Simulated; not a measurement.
# A plane-wave run on ScAsI

input.yaml

```yaml
crystal:
  lattice:
    - [5.232962, 9.063751, 0.0]
    - [-5.232962, 9.063751, 0.0]
    - [0.0, 0.0, 4.073493]
  atoms:
    - { symbol: As, position: [0.814, 0.365, 0.5] }
    - { symbol: As, position: [0.365, 0.821, 0.5] }
    - { symbol: As, position: [0.821, 0.814, 0.5] }
    - { symbol: Sc, position: [0.184, 0.184, 0.5] }
    - { symbol: Sc, position: [0.184, 0.632, 0.5] }
    - { symbol: Sc, position: [0.632, 0.184, 0.5] }
    - { symbol: I, position: [0.517, 0.981, 0.0] }
    - { symbol: I, position: [0.981, 0.502, 0.0] }
    - { symbol: I, position: [0.502, 0.517, 0.0] }
  symmetry: { tolerance: 0.0003 }
kpoints:
  mp_grid: { grid: [4, 4, 8], shift: [0, 0, 0] }
  band_path:
    path:
      - [0.0, 0.0, 0.0]
      - [0.5, 0.5, 0.0]
      - [0.33333333, 0.66666667, 0.0]
      - [0.0, 0.0, 0.0]
      - [0.0, 0.0, 0.5]
      - [0.5, 0.5, 0.5]
      - [0.33333333, 0.66666667, 0.5]
      - [0.0, 0.0, 0.5]
      - [0.5, 0.5, 0.5]
      - [0.5, 0.5, 0.0]
      - [0.33333333, 0.66666667, 0.5]
    npoints: 6
magnetization:
  spin_polarized: false
scf:
  occupations: { method: fermi_dirac }
  lower_state_search: "off"
  max_iter: 200
hamiltonian:
  pseudopotentials: { kind: paw }
  xc: pbe
basis:
  ecutwfc: 420
  fft_grid_basis: typed
output:
  forces: true
  stress: true
  eigenvalues: true
  bader: true
  populations: true
  elf: true
  write_potential: true
  volumetric_format: npy
  dos:
    e_range: [-12, 8]
    de: 0.05
    projected: { site_lists: { As: [As], I: [I], Sc: [Sc] } }
checkpoint:
  read: saved_state
```

The saved state is an earlier solution for the same cell, perhaps on another mesh. 

Excerpt of what it printed:

```
Warning: crystal.lattice misses the space group found at crystal.symmetry.tolerance 3.0e-4 in a digit that the deck types, which is why this is a warning: making the lattice exact moves one of its numbers by a whole unit of that number's last typed decimal, or more. The operation that it misses by the most changes a squared length by the fraction 9.67e-7.
Pseudopotentials: kind: paw
Pseudopotential: As, paw, valence charge 15, recommended cutoff 420 eV (normal), As.paw
Pseudopotential: Sc, paw, valence charge 11, recommended cutoff 420 eV (normal), Sc.paw
Pseudopotential: I, paw, valence charge 17, recommended cutoff 420 eV (normal), I.paw
Functional definition: PBE
  exchange = pbe_x(kappa = kappa, mu = beta*pi^2/3)
  correlation = pbe_c(beta = beta)
Crystal: 9 atoms, lattice volume = 386.414 Å³
Basis set: ecut = 420 eV, 7567 PW (Γ), exchange–correlation on 144×144×60 points (8 copies of the dense FFT grid, shifted against one another)
Bands: 78, of which v1, the nominal top of the filled ones, is band 65 counted from 1 (64 counted from 0)
Symmetry: 6 space group operations
Space group: P-6 (ITA 174), of the structure as read, at distance tolerance 2.2e-3 Å
k-points: 20 of 128 (time reversal used)
Initial density: read from a saved state, or passed on in memory by an earlier SCF of this step, an earlier step, the calling program or the single point that the run made first
Functional: x = pbe(κ = 0.804, μ = 0.2195), c = pbe(β = 0.0667)
SCF iter   1: F=—  Δρ=6.43e-4  dr2=6.67e-3
SCF iter   2: F=—  Δρ=1.86e-4  dr2=1.45e-4
SCF iter   3: F=—  Δρ=9.53e-5  dr2=9.39e-5
SCF iter   4: F=—  Δρ=2.34e-5  dr2=2.53e-6
SCF iter   5: F=—  Δρ=7.29e-6  dr2=3.41e-7
SCF iter   6: F=-43509.5148 eV  Δρ=2.80e-6  dr2=7.41e-8
Free energy (F): -43509.5148 eV
Harris-Foulkes:  -43509.5148 eV  (|F-HF|=2.90e-8)
Internal energy: -43509.0752 eV  (E = F + TS)
E sigma→0 (E₀):  -43509.2950 eV
Entropy (-TS):   -0.4396 eV (-48.844 meV/atom)
Fermi energy:    4.3916 eV
--- Forces (eV/Å), atoms counted from 1 ---
  atom   1  As     1.0830    -0.7451     0.0000
  atom   2  As    -1.1868    -0.5653     0.0000
  atom   3  As     0.1038     1.3104     0.0000
  atom   4  Sc    -0.0125    -0.7892     0.0000
  atom   5  Sc    -0.6772     0.4054     0.0000
  atom   6  Sc     0.6897     0.3838     0.0000
  atom   7  I     -1.1032     0.6903     0.0000
  atom   8  I      1.1494     0.6102     0.0000
  atom   9  I     -0.0462    -1.3005     0.0000
--- Stress (GPa, compression-positive) ---
       -8.2769       0.0000       0.0000
        0.0000      -8.2769       0.0000
        0.0000       0.0000      -4.1572
  P = ⅓ Tr σ = -6.9037 GPa (-69.037 kbar)
--- Bader charges: 9 sites ---
  site symbol  charge [e]  shift [e]
     0     As     -0.5804     0.0000
     1     As     -0.5804     0.0000
     2     As     -0.5804     0.0000
     3     Sc      1.2440     0.0000
     4     Sc      1.2440     0.0000
     5     Sc      1.2440     0.0000
     6      I     -0.6636     0.0000
     7      I     -0.6636     0.0000
     8      I     -0.6636     0.0000
```

Absolute energies hang on the potentials; compare differences alone.

Origin: a known structure type with other elements, at an estimated volume, so it need not be a known compound. Caveats: many states at the Fermi level without spin polarisation, so a magnetic state may lie lower.

Timing: the run behind this (9 atoms in its input) needed 2.7 min of wall time on one thread (processor not recorded). The program was a development build.
